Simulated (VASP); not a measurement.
MgSe (zincblende): a LDA relaxation of cell and atoms in VASP

INCAR

```
GGA = CA
SIGMA = 0.02
ENCUT = 600
ISMEAR = -1
NSW = 40
EDIFFG = -5E-3
LREAL = .FALSE.
NELM = 120
NBANDS = 11
PREC = Accurate
LASPH = .TRUE.
LWAVE = .FALSE.
EDIFF = 1E-7
LCHARG = .FALSE.
ISIF = 3
IBRION = 2
```

KPOINTS

```
KPOINTS created by Atomic Simulation Environment
0
Gamma
6 6 6
0 0 0
```

POSCAR

```
Mg Se
 1.0000000000000000
     0.0000000000000000    2.9975708816201729    2.9975708816201729
     2.9975708816201725    0.0000000000000000    2.9975708816201729
     2.9975708816201725    2.9975708816201729    0.0000000000000000
 Mg  Se
   1   1
Cartesian
  0.0000000000000000  0.0000000000000000 -0.0000000000000000
  1.4987854408100862  1.4987854408100865  1.4987854408100865
```

VASP ran with the recommended LDA PAW datasets (8 valence electrons in the cell).

From OUTCAR

```
k-points           NKPTS =     16   k-points in BZ     NKDIM =     16   number of bands    NBANDS=     11

   NELECT =       8.0000    total number of electrons

   dimension x,y,z NGX =    36 NGY =   36 NGZ =   36
   dimension x,y,z NGXF=    72 NGYF=   72 NGZF=   72

  energy-cutoff  :      600.00
  volume of cell :       50.46
      direct lattice vectors                 reciprocal lattice vectors
     0.000000000  2.933034974  2.933034974    -0.170471885  0.170471885  0.170471885
     2.933034974 -0.000000000  2.933034974     0.170471885 -0.170471885  0.170471885
     2.933034974  2.933034974  0.000000000     0.170471885  0.170471885 -0.170471885

 k-points in reciprocal lattice and weights: KPOINTS created by Atomic Simulation Env
   0.00000000  0.00000000  0.00000000       0.005
   0.16666667  0.00000000  0.00000000       0.037
   0.33333333  0.00000000  0.00000000       0.037
   0.50000000  0.00000000  0.00000000       0.019
   0.16666667  0.16666667  0.00000000       0.028
   0.33333333  0.16666667  0.00000000       0.111
   0.50000000  0.16666667  0.00000000       0.111
  -0.33333333  0.16666667  0.00000000       0.111
   ...

 E-fermi :   1.2716

 k-point     1 :       0.0000    0.0000    0.0000
  band No.  band energies     occupation
      1     -10.9546      2.00000
      2       0.8226      2.00000
      3       0.8226      2.00000
      4       0.8226      2.00000
      5       3.4005      0.00000
      6       7.9095      0.00000
      7       7.9095      0.00000
      8       7.9095      0.00000
      9      11.1628      0.00000
     10      11.1628      0.00000
     11      12.4745      0.00000

 k-point     2 :       0.1667    0.0000    0.0000
  band No.  band energies     occupation
      1     -10.8166      2.00000
      2      -0.4412      2.00000
      3       0.7148      2.00000
      4       0.7148      2.00000
      5       4.5264      0.00000
      6       7.7286      0.00000
      7       8.1726      0.00000
      8       8.1726      0.00000
      9      10.4184      0.00000
     10      10.4184      0.00000
     11      12.1318      0.00000

 k-point     3 :       0.3333    0.0000    0.0000
  band No.  band energies     occupation
      1     -10.5104      2.00000
      2      -1.9713      2.00000
      3       0.5223      2.00000
      4       0.5223      2.00000
      5       5.0530      0.00000
      6       7.9565      0.00000
      7       7.9565      0.00000
      8       8.5313      0.00000
      9      11.3143      0.00000
     10      11.3143      0.00000
     11      11.5165      0.00000

 k-point     4 :       0.5000    0.0000    0.0000
  band No.  band energies     occupation
      1     -10.3381      2.00000
      2      -2.5884      2.00000
      3       0.4355      2.00000
      4       0.4355      2.00000
      5       4.9786      0.00000
      6       7.6875      0.00000
      7       7.6875      0.00000
      8       8.9636      0.00000
      9      12.4276      0.00000
     10      13.7446      0.00000
     11      13.7446      0.00000

 k-point     5 :       0.1667    0.1667    0.0000
  band No.  band energies     occupation
      1     -10.7708      2.00000
      2      -0.4267      2.00000
      3       0.4673      2.00000
      4       0.4673      2.00000
      5       4.9590      0.00000
      6       6.9745      0.00000
      7       8.7088      0.00000
      8       8.7088      0.00000
      9       8.9143      0.00000
     10      11.6226      0.00000
     11      14.0993      0.00000

 k-point     6 :       0.3333    0.1667    0.0000
  band No.  band energies     occupation
      1     -10.5187      2.00000
      2      -1.5543      2.00000
      3       0.1451      2.00000
      4       0.2244      2.00000
      5       5.5991      0.00000
      6       6.9933      0.00000
      7       7.8687      0.00000
      8       8.9810      0.00000
      9      10.4020      0.00000
     10      12.2886      0.00000
     11      13.1854      0.00000

 k-point     7 :       0.5000    0.1667    0.0000
  band No.  band energies     occupation
      1     -10.2915      2.00000
      2      -2.3246      2.00000
      3      -0.2707      2.00000
      4       0.2036      2.00000
      5       5.6762      0.00000
      6       6.9605      0.00000
      7       8.5015      0.00000
      8       9.0015      0.00000
      9      11.5236      0.00000
     10      13.5776      0.00000
     11      13.6840      0.00000

 k-point     8 :      -0.3333    0.1667    0.0000
  band No.  band energies     occupation
      1     -10.3490      2.00000
      2      -2.1373      2.00000
      3      -0.4016      2.00000
      4       0.4169      2.00000
      5       5.9840      0.00000
      6       6.9987      0.00000
      7       8.3400      0.00000
      8       8.8087      0.00000
      9      10.8175      0.00000
     10      12.5934      0.00000
     11      13.5714      0.00000

 k-point     9 :      -0.1667    0.1667    0.0000
  band No.  band energies     occupation
      1     -10.6205      2.00000
      2      -1.2402      2.00000
      3       0.0176      2.00000
      4       0.6834      2.00000
      5       5.6302      0.00000
      6       7.3933      0.00000
      7       8.0316      0.00000
      8       8.4389      0.00000
      9       9.4613      0.00000
     10      11.6670      0.00000
     11      13.6714      0.00000

 k-point    10 :       0.3333    0.3333    0.0000
  band No.  band energies     occupation
      1     -10.3644      2.00000
      2      -1.7742      2.00000
      3      -0.1128      2.00000
      4      -0.1128      2.00000
      5       4.7906      0.00000
      6       6.0102      0.00000
      7       9.5569      0.00000
      8      10.5513      0.00000
      9      10.5513      0.00000
     10      12.9922      0.00000
     11      15.9123      0.00000

 k-point    11 :       0.5000    0.3333    0.0000
  band No.  band energies     occupation
      1     -10.1910      2.00000
      2      -2.0831      2.00000
      3      -0.7384      2.00000
      4      -0.1887      2.00000
      5       4.7466      0.00000
      6       6.4571      0.00000
      7       9.6590      0.00000
      8      10.5213      0.00000
      9      11.8016      0.00000
     10      13.8560      0.00000
     11      14.8316      0.00000

 k-point    12 :      -0.3333    0.3333    0.0000
  band No.  band energies     occupation
      1     -10.1842      2.00000
      2      -1.8855      2.00000
      3      -1.3728      2.00000
      4       0.0486      2.00000
      5       5.3911      0.00000
      6       7.7351      0.00000
      7       9.2848      0.00000
      8       9.6358      0.00000
      9      10.5529      0.00000
     10      11.4202      0.00000
     11      16.0712      0.00000

 k-point    13 :       0.5000    0.5000    0.0000
  band No.  band energies     occupation
      1     -10.1366      2.00000
      2      -2.2887      2.00000
      3      -0.3593      2.00000
      4      -0.3593      2.00000
      5       4.0451      0.00000
      6       5.6015      0.00000
      7      11.6822      0.00000
      8      12.1714      0.00000
      9      12.1714      0.00000
     10      14.6001      0.00000
     11      14.6001      0.00000

 k-point    14 :       0.5000    0.3333    0.1667
  band No.  band energies     occupation
      1     -10.3012      2.00000
      2      -1.9027      2.00000
      3      -0.6743      2.00000
      4       0.0121      2.00000
      5       5.9170      0.00000
      6       7.0923      0.00000
      7       7.5789      0.00000
      8      10.0230      0.00000
      9      10.8156      0.00000
     10      13.1869      0.00000
     11      14.6871      0.00000

 k-point    15 :      -0.3333    0.3333    0.1667
  band No.  band energies     occupation
      1     -10.1841      2.00000
      2      -2.0115      2.00000
      3      -1.0528      2.00000
      4      -0.2135      2.00000
      5       6.0428      0.00000
      6       7.0501      0.00000
      7       8.6882      0.00000
      8       9.4697      0.00000
      9      10.9515      0.00000
     10      13.0028      0.00000
     11      14.6571      0.00000

 k-point    16 :      -0.3333    0.5000    0.1667
  band No.  band energies     occupation
      1     -10.1313      2.00000
      2      -1.9842      2.00000
      3      -0.9293      2.00000
      4      -0.6139      2.00000
      5       5.2468      0.00000
      6       6.9151      0.00000
      7       9.2892      0.00000
      8       9.7412      0.00000
      9      12.3515      0.00000
     10      13.8467      0.00000
     11      14.5384      0.00000

  Total        0.0010234      0.0010234      0.0010234      0.0000000      0.0000000     -0.0000000
  in kB        0.0324910      0.0324910      0.0324910      0.0000000      0.0000000     -0.0000000
  external PRESSURE =       0.0324910 kB  Pullay stress =       0.0000000 kB

 POSITION                                       TOTAL-FORCE (eV/Angst)
 -----------------------------------------------------------------------------------
      0.00000      0.00000      0.00000        -0.000000     -0.000000     -0.000000
      1.46652      1.46652      1.46652         0.000000      0.000000      0.000000
 -----------------------------------------------------------------------------------
    total drift:                                0.000000      0.000000      0.000000

  FREE ENERGIE OF THE ION-ELECTRON SYSTEM (eV)
  ---------------------------------------------------
  free  energy   TOTEN  =        -8.4694898991 eV

  energy  without entropy=       -8.4694898991  energy(sigma->0) =       -8.46948990
```

CONTCAR

```
Mg Se
   1.00000000000000
     0.0000000000000000    2.9330349739735575    2.9330349739735575
     2.9330349739735571   -0.0000000000000000    2.9330349739735575
     2.9330349739735571    2.9330349739735575    0.0000000000000000
  Mg              Se
     1     1
Direct
     0.0000000000000000    0.0000000000000000    0.0000000000000000
     0.2500000000000000    0.2500000000000000    0.2500000000000000

  0.00000000E+00  0.00000000E+00  0.00000000E+00
  0.00000000E+00  0.00000000E+00  0.00000000E+00
```

```yaml
relaxed_cell_vector_lengths: 4.148, 4.148, 4.148 Å
relaxed_cell_volume: 50.46 Å³
```
